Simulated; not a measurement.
Theory: DFT PBE, scalar-relativistic, plane waves, PAW. All cells share a 420 eV cutoff and Γ-centred k meshes spaced at most about 0.3 Å⁻¹ (about 0.25 or finer for metals, 2π included). No spin polarisation in the final relaxations.

Temperature and zero-point effects are left out. All come from trial cells, and lower structures may exist.

Question: These unrelaxed guesses for Al2InN3 are each relaxed within their symmetry. Order them by the energy at which they end, lowest first.
A.

```
Al In N
1.0
     2.46669   -4.09332    0.00000
     2.46669    4.09332    0.00000
     0.00000    0.00000    3.94420
Al In N
2 1 3
Direct
  0.00000 0.50000 0.50000
  0.50000 0.00000 0.50000
  0.50000 0.50000 0.00000
  0.16659 0.83341 0.00000
  0.83341 0.16659 0.00000
  0.00000 0.00000 0.50000
```

B.

```
Al In N
1.0
     3.35562    0.00000    0.00000
    -1.67781    2.90606    0.00000
     0.00000    0.00000    8.21379
Al In N
2 1 3
Direct
  0.33333 0.66667 0.65599
  0.66667 0.33333 0.34401
  0.00000 0.00000 0.00000
  0.33333 0.66667 0.16590
  0.66667 0.33333 0.83410
  0.00000 0.00000 0.50000
```

C.

```
Al In N
1.0
     3.29431    0.00000    0.00000
     0.00000    3.29431    0.00000
     0.00000    0.00000    8.03051
Al In N
2 1 3
Direct
  0.00000 0.00000 0.00948
  0.50000 0.50000 0.49382
  0.50000 0.50000 0.16581
  0.00000 0.00000 0.67095
  0.00000 0.00000 0.32576
  0.50000 0.50000 0.83418
```

D.

```
Al In N
1.0
     5.51247    0.00000    0.00000
    -2.75623    4.77394    0.00000
     0.00000    0.00000    3.09884
Al In N
2 1 3
Direct
  0.33333 0.66667 0.00000
  0.66667 0.33333 0.00000
  0.00000 0.00000 0.00000
  0.50000 0.00000 0.50000
  0.50000 0.50000 0.50000
  0.00000 0.50000 0.50000
```

Answer: B (ends in P-3m1, 0 meV/atom), C (ends in P4mm, 206 meV/atom), A (ends in Cmmm, 0.71 eV/atom), D (ends in P6/mmm, 0.72 eV/atom).

For metals, differences of a few meV/atom aren't resolved. No dispersion correction is applied, so the spacing and binding between layers, chains or molecules are poorly described (P4mm), and this can change margins and order among such cells. A magnetic state wasn't ruled out in cells without spin, among them P4mm, P6/mmm. With atoms moved at random, P-3m1 came back. Other cells relaxed within their symmetry can be saddle points. Some structure types and database cells were kept out of the candidates from the start, so a known form may be missing.

Cost: 4 of the runs behind this (PBE cell relaxation; inputs of 6 atoms) needed 40 s to 3.5 min of wall time each, on one thread of AMD EPYC (Zen 3). Launch command: `dft run input.yaml --threads 1 --pin off --max-ram 2560MiB --backend cpu --events-out ev --progress --plain --runs-dir out`. The hosts were shared with other jobs. The program was a development build.
